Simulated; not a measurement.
# VO2: the cost of one run

Computed with an electronic-structure code through its Python package. Level of theory: DFT PBEsol+U+D3(BJ) with three-body term, plane waves, PAW.

### Step 1. Starting point

It takes space group C2/m (No. 12, monoclinic). The conventional cell has a = 5.024 Å, b = 3.067 Å, c = 5.048 Å, α = 90.00°, β = 107.92°, γ = 90.00°. V (site symmetry 2/m) is surrounded by 6 O at 1.89 to 2.02 Å. O (site symmetry m) is surrounded by 3 V at 1.89 to 2.02 Å.

Input file vo2.cif:

```cif
data_VO2
_cell_length_a 2.943202
_cell_length_b 2.943202
_cell_length_c 5.048023
_cell_angle_alpha 105.22232
_cell_angle_beta 105.22232
_cell_angle_gamma 62.80731
_symmetry_space_group_name_H-M 'P 1'
_symmetry_Int_Tables_number 1
loop_
_symmetry_equiv_pos_as_xyz
'x, y, z'
loop_
_atom_site_label
_atom_site_type_symbol
_atom_site_fract_x
_atom_site_fract_y
_atom_site_fract_z
V1 V    0.000000    0.000000    0.000000
O2 O    0.738329    0.738329    0.201080
O3 O    0.261671    0.261671    0.798920
```

### Step 2. Script

vo2_smear.py

```python
"""Smearing width test for VO2."""

import logging
import sys

import dft as az
from ase.io import read
import matplotlib.pyplot as plt

logging.basicConfig(stream=sys.stdout, format="[%(levelname)s] %(message)s")
logger = logging.getLogger("run")
logger.setLevel(logging.INFO)


def main() -> None:
    atoms = read("vo2.cif")
    system = az.Crystal.from_ase(atoms).moments(V=1.0)

    calc = system.calculation()
    calc = calc.hubbard("V", "d", u_eff=2.0)
    calc = calc.scf(extra_bands=16).basis(12 * az.Ha)
    calc = calc.functional("pbesol", dispersion="d3bjatm").spin("collinear")
    calc = calc.kpoints(density=2.7)
    calc = calc.stress()

    rows = []
    for value in [0.5, 0.3, 0.2, 0.1]:
        summary = calc.occupations("methfessel_paxton", width=value).run(threads=1, backend="cpu").report
        rows.append((value, summary["free_energy_ev"] / len(summary["lattice"]["sites"]), summary["n_iterations"], sum(summary["stress_gpa"][i][i] for i in range(3)) / 3, summary["magnetization_mub"], summary["n_kpoints"]))

    logger.info("  width (eV)   F/atom (eV)    iterations       P (GPa)  moment (muB)      k-points")
    for row in rows:
        logger.info(f"{str(row[0]):>12s}  {row[1]:12.5f}  {row[2]:12d}  {row[3]:12.3f}  {row[4]:12.3f}  {row[5]:12d}")

    # the last row is the reference
    for row in rows[:-1]:
        shift = 1000 * (row[1] - rows[-1][1])
        logger.info(f"{row[0]}: {shift:+.2f} meV/atom" + ("  (within 1 meV)" if abs(shift) < 1 else ""))
    plt.figure(figsize=(4.5, 3))
    plt.plot([str(row[0]) for row in rows], [1000 * (row[1] - rows[-1][1]) for row in rows], "o-")
    plt.xlabel("width (eV)")
    plt.ylabel("F - F(last) (meV/atom)")
    plt.tight_layout()
    plt.savefig("smear.png", dpi=100)


if __name__ == "__main__":
    main()
```

### Step 3. Running it

Command:

```
$ python vo2_smear.py
```

Q: Estimate wall time and peak memory on 1 thread of Arm Neoverse V1, shared host.

About 83 s, with a peak of 0.55 GiB.
